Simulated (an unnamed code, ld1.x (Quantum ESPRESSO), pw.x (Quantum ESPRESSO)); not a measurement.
**Equation-of-state test of one ultrasoft potential (Nb (Z = 41))**

```
Element                 : Nb
Generator               : ld1.x (Quantum ESPRESSO) 7.5
Type                    : ultrasoft
Functional              : PBE
Relativity              : scalar-relativistic
Frozen core             : [Kr]
Valence charge          : 5
Reference configuration : 4d4 5s0 5p0 (charge +1)
Partial waves           : 5s (bound, empty): rcut 2.25, rcutus 2.80 bohr; 5s channel at 0.1 Ry: rcut 2.25, rcutus 2.80 bohr; 5p (bound, empty): rcut 3.05, rcutus 3.90 bohr; 5p channel at 0.2 Ry: rcut 3.05, rcutus 3.90 bohr; 4d (bound): rcut 1.20, rcutus 1.60 bohr; 4d channel at 0.05 Ry: rcut 1.20, rcutus 1.60 bohr
Local potential         : all-electron potential smoothed inside 2.70 bohr (lloc = -1)
Core correction         : Bessel-smoothed model core inside 1.65 bohr
Augmentation charge     : built from norm-conserving waves at rcut, not smoothed further
```

Atomic tests: cutoffs needed: 35 Ry and 45 Ry (the cutoffs (Ry, on a coarse ladder) from which the occupation-weighted sum of valence levels, in a spherical-Bessel basis at the reference potential, stays within 10 and 1 mRy of its value at 400 Ry); ghost test: no extra level below or beside the all-electron valence levels (s, p, d, f tested) (spherical-Bessel basis up to 400 Ry, 20 bohr box); largest excitation error: -1772 meV (all-electron minus pseudo) for 4d1 5s0 5p0, out of 7 test configurations.

Crystal test: fcc Nb in pw.x 7.5, no spin, 13³ k-points, Fermi–Dirac smearing 0.01 Ry, cutoffs 55/600 Ry. The reference is all-electron LAPW (unnamed code) with the same functional, mesh and smearing; V0 and B0 come from Birch–Murnaghan fits to the pressures at five volumes. Errors are pseudo minus all-electron; Δ is the rms difference of the E(V) curves that follow from these fits, minima aligned, over ±6 % about the mean V0. Mesh and smearing are coarse, so the numbers serve the comparison and aren't converged zero-temperature values; the lattice is a test structure that the element need not adopt.

| V (Å³/atom) | P all-electron (GPa) | P pseudo (GPa) |
| --- | --- | --- |
| 17.835 | 9.53 | 10.35 |
| 18.305 | 4.63 | 5.35 |
| 18.774 | 0.27 | 0.89 |
| 19.243 | -3.60 | -3.07 |
| 19.713 | -7.05 | -6.59 |

All-electron: a0 = 4.221 Å (V0 = 18.81 Å³/atom), B0 = 163.2 GPa.

Pseudopotential: mean pressure error (GPa): +0.63; a0 (Å): 4.227; a0 error (%): +0.12; B0 error (%): +0.9; Δ (meV/atom): 2.5. The largest radius (3.90 bohr) exceeds half the bond length (2.82 bohr), so the spheres overlap, which is one possible source of error among others. The logarithmic derivative shows an extra or strongly shifted pseudo pole above the reference energy (s near 1.12 Ry).

**Question.** At the middle volume, how do free energy and pressure move when the wave cutoff is lowered (ecutrho held at 600 Ry)?

**Answer.**

```csv
cutoff (Ry),shift of F (meV/atom),shift of P (GPa)
25,+918.2,-27.57
33,+148.9,-7.35
44,+2.4,-0.16
```

Input at the middle volume:

```
&control
  calculation='scf', prefix='x', pseudo_dir='./', outdir='./tmp', tstress=.true., disk_io='none'
/
&system
  ibrav=0, nat=1, ntyp=1, ecutwfc=55, ecutrho=600, nbnd=9,
  occupations='smearing', smearing='fd', degauss=0.01
/
&electrons
  conv_thr=1e-09, mixing_beta=0.4, electron_maxstep=70
/
ATOMIC_SPECIES
Nb 1.0 Nb.UPF
CELL_PARAMETERS angstrom
  0.00000000 2.10948094 2.10948094
  2.10948094 0.00000000 2.10948094
  2.10948094 2.10948094 0.00000000
ATOMIC_POSITIONS crystal
Nb 0.0000 0.0000 0.0000
K_POINTS automatic
13 13 13 0 0 0
```

```bash
pw.x < Nb.scf.in > Nb.scf.out
```

Lines of the output:

```
Message from routine setup:
     using ibrav=0 with symmetry is DISCOURAGED, use correct ibrav instead
     lattice parameter (alat)  =       5.6375  a.u.
     unit-cell volume          =     126.6932 (a.u.)^3
     number of electrons       =         5.00
     number of Kohn-Sham states=            9
     kinetic-energy cutoff     =      55.0000  Ry
     charge density cutoff     =     600.0000  Ry
     scf convergence threshold =      1.0E-09
     Exchange-correlation= PBE
     number of k points=    84  Fermi-Dirac smearing, width (Ry)=  0.0100
     iteration #  1     ecut=    55.00 Ry     beta= 0.40
     total energy              =     -26.91385958 Ry
     estimated scf accuracy    <       0.52503031 Ry
     iteration #  2     ecut=    55.00 Ry     beta= 0.40
     total energy              =     -26.88501228 Ry
     estimated scf accuracy    <       0.08686912 Ry
     iteration #  3     ecut=    55.00 Ry     beta= 0.40
     total energy              =     -26.90323472 Ry
     estimated scf accuracy    <       0.00123607 Ry
     iteration #  4     ecut=    55.00 Ry     beta= 0.40
     total energy              =     -26.90360014 Ry
     estimated scf accuracy    <       0.00017352 Ry
     iteration #  5     ecut=    55.00 Ry     beta= 0.40
     total energy              =     -26.90362396 Ry
     estimated scf accuracy    <       0.00003189 Ry
     iteration #  6     ecut=    55.00 Ry     beta= 0.40
     total energy              =     -26.90362863 Ry
     estimated scf accuracy    <       0.00000026 Ry
     iteration #  7     ecut=    55.00 Ry     beta= 0.40
     total energy              =     -26.90362875 Ry
     estimated scf accuracy    <          3.2E-09 Ry
     iteration #  8     ecut=    55.00 Ry     beta= 0.40
     total energy              =     -26.90362875 Ry
     estimated scf accuracy    <          1.5E-09 Ry
     iteration #  9     ecut=    55.00 Ry     beta= 0.40
     the Fermi energy is    10.7773 ev
!    total energy              =     -26.90362875 Ry
     estimated scf accuracy    <          2.0E-10 Ry
     smearing contrib. (-TS)   =      -0.00733145 Ry
     The total energy is F=E-TS. E is the sum of the following terms:
     one-electron contribution =       8.15424453 Ry
     hartree contribution      =       0.16565865 Ry
     xc contribution           =     -20.83941424 Ry
     ewald contribution        =     -14.37678624 Ry
     convergence has been achieved in   9 iterations
          total   stress  (Ry/bohr**3)                   (kbar)     P=        8.93
     Message from routine punch:
     Nothing written, as per user request (disk_io='none')
```

The run at the middle volume (84 k-points, 9 iterations) took about 14 s on one core of a shared host (Neoverse-V1, 32 threads, 247 GiB, load 24).
